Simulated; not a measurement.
**Li₃ClO (antiperovskite) from LDA to hybrids**

All numbers come from an electronic-structure code. The cell comes from a prototype generator: it can be a known phase or a hypothetical one. Spin polarisation is off.

The cell is Li₃ClO in the antiperovskite structure; cell and atoms were relaxed with r2SCAN. It is cubic, Pm-3m (No. 221); conventional cell a = 3.849 Å, 11.40 Å³ an atom. Around Cl lie 12 Li at 2.72 Å; around O lie 6 Li at 1.92 Å; around Li lie 2 O at 1.92 Å and 4 Cl at 2.72 Å.

```
CELL_PARAMETERS angstrom
3.84900 0.00000 0.00000
0.00000 3.84900 0.00000
0.00000 0.00000 3.84900
ATOMIC_POSITIONS crystal
Cl 0.00000 0.00000 0.00000
O 0.50000 0.50000 0.50000
Li 0.50000 0.50000 0.00000
Li 0.50000 0.00000 0.50000
Li 0.00000 0.50000 0.50000
```

Relaxed lattice by functional, symmetry kept:

| functional | k mesh | a (Å) | volume (Å³/atom) |
| --- | --- | --- | --- |
| PBE | 6×6×6 | 3.885 | 11.73 |
| r2SCAN | 6×6×6 | 3.849 | 11.40 |
| PBEsol | 6×6×6 | 3.840 | 11.33 |
| LDA | 6×6×6 | 3.770 | 10.72 |

On this one geometry the levels give:
```csv
level,k mesh,gap (eV),kind,edges,least direct gap (eV),rough cost
LDA,6×6×6,4.64,direct,M,4.64,1.7 core-seconds
PBE,6×6×6,4.89,direct,M,4.89,2.8 core-seconds
r2SCAN,6×6×6,5.61,direct,M,5.61,5 core-seconds
r2SCANh,4×4×4,6.41,direct,M,6.41,70 core-seconds
HSE06,4×4×4,6.43,direct,M,6.43,50 core-seconds
DDH-PBE0,4×4×4,7.77,direct,M,7.77,60 core-seconds
PBE0,4×4×4,7.16,direct,M,7.16,50 core-seconds
```
PBE: smearing of 0.02 eV; the others have fixed occupations.
Wave cutoffs: 420 eV, 500 eV (r2SCAN, r2SCANh).
Costs come from shared machines and give only the order; PBE's includes the band path. The runs had 4 threads of Intel(R) Xeon(R) Platinum 8259CL CPU @ 2.50GHz (Skylake/Cascade Lake), with other jobs on the host.

With HSE06 the gap is 6.43 eV and direct, at M.

r2SCAN covers 47 % of the step from PBE to HSE06, while HSE06 needs about 11 times r2SCAN's cost (on a coarser mesh). Among these functionals the gap stays direct.

On the PBEsol cell (a = 3.840 Å), with PBEsol: The zone-centre optical frequencies run from 151 to 557 cm⁻¹, none imaginary (the rest of the zone wasn't tested). With the long-range field the highest mode reaches 650 cm⁻¹. The clamped-ion dielectric constant comes out as 3.24 in all directions. With the ions relaxed, ε⁰ is 15.3 in all directions. Born charges, averaged over directions: Cl -1.27, O -2.02, Li +1.10 e.

The meshes of the hybrids are coarse, so their gaps aren't converged to the digits shown.
